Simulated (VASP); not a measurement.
Set up this calculation in VASP 6.6.1, as the native input.

- Task: single point
- Functional: PBE
- Dispersion: D3(BJ)
- Potentials or basis: VASP PAW PBE potentials, release 64 (Al, N)
- Cutoff: 520 eV
- k mesh: 9 × 9 × 1
- Occupations: gaussian, width 0.02 eV
- Spin: no spin polarisation
- Dipole correction: yes
- Further INCAR settings: ALGO = Fast; EDIFF = 1e-06; NBANDS = 11

The structure of AlN lies in POSCAR:

```
AlN
1.0
    3.0590056066      0.0000000000      0.0000000000
   -1.5295028033      2.6491765656      0.0000000000
    0.0000000000      0.0000000000     28.0000000000
Al N
1 1
Direct
    0.3333333333      0.6666666667      0.5000000000
    0.6666666667      0.3333333333      0.5000000000
```

The cell was built by a generator and needn't be a form met in nature.

The cell isn't the ideal one: biaxial strain -0.020, atoms relaxed.

One way to write it, as run:

INCAR

```
  PREC = Accurate
  ENCUT = 520
  EDIFF = 1E-6
  ISMEAR = 0
  SIGMA = 0.02
  LREAL = F
  LASPH = T
  NELM = 100
  ALGO = Fast
  ISIF = 2
  LWAVE = F
  LCHARG = F
  LDIPOL = T
  IDIPOL = 3
  DIPOL = 0.5 0.5 0.500
  GGA = PE
  IVDW = 12
  NBANDS = 11
```

KPOINTS

```
Automatic mesh
0
Gamma
  9 9 1
```

Potentials or basis: VASP PAW PBE potentials, release 64 (Al, N).

Command:

```bash
$ cat potpaw_PBE.64/Al/POTCAR potpaw_PBE.64/N/POTCAR > POTCAR
$ mpirun -np 1 vasp_std > vasp.out
```

Results of the run:

```yaml
Band_gap_on_the_k_mesh: 3.08 eV, indirect (least direct gap 3.72 eV)
Dispersion_energy_per_atom: -0.097 eV
```

It took 76 s on 1 thread of Intel(R) Xeon(R) Platinum 8488C (Sapphire Rapids), on a shared host, peak memory 0.34 GiB.
